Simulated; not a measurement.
The cell below belongs to a search over invented structures; it isn't taken from experiment.

Input and command of a plane-wave DFT calculation:

```yaml
crystal:
  lattice:
    - [7.0737572826, 0.0, 0.0]
    - [-3.5368786413, 6.1260535069, 0.0]
    - [0.0, 0.0, 3.408637909]
  atoms:
    - { symbol: Ta, position: [0.2618175655, 0.0, 0.0] }
    - { symbol: Ta, position: [0.7381824345, 0.7381824345, 0.0] }
    - { symbol: Ta, position: [0.0, 0.2618175655, 0.0] }
    - { symbol: Ta, position: [0.5964316821, 0.0, 0.5] }
    - { symbol: Ta, position: [0.0, 0.5964316821, 0.5] }
    - { symbol: Ta, position: [0.4035683179, 0.4035683179, 0.5] }
    - { symbol: Si, position: [0.6666666667, 0.3333333333, 0.0] }
    - { symbol: Si, position: [0.3333333333, 0.6666666667, 0.0] }
    - { symbol: Si, position: [0.0, 0.0, 0.5] }
basis:
  ecutwfc: 420
kpoints:
  mp_grid: { grid: [6, 6, 10] }
hamiltonian:
  xc: pbe
scf:
  occupations: { method: gaussian, width: 0.1 }
output:
  forces: true
  stress: true
  eigenvalues: true
relax:
  adjacent_minimum: "off"
  f_tol: 0.01
  max_steps: 80
  cell: { stress_tol: 0.05 }
```

```bash
dft run input.yaml --threads 1 --pin off --max-ram 2560MiB --backend cpu --events-out ev --progress --plain --runs-dir out
```

Processor: Intel(R) Xeon(R) Processor @ 2.50GHz (Skylake/Cascade Lake), 1 thread, on a host shared with other jobs.

Problem. Estimate time, memory and problem size.

Solution. About 4.3 min, peak memory 0.56 GiB. It solves 54 bands at 42 k points (after reduction by symmetry) with about 2897 plane waves (on the last cell), in 26 SCF iterations over 5 ionic steps.
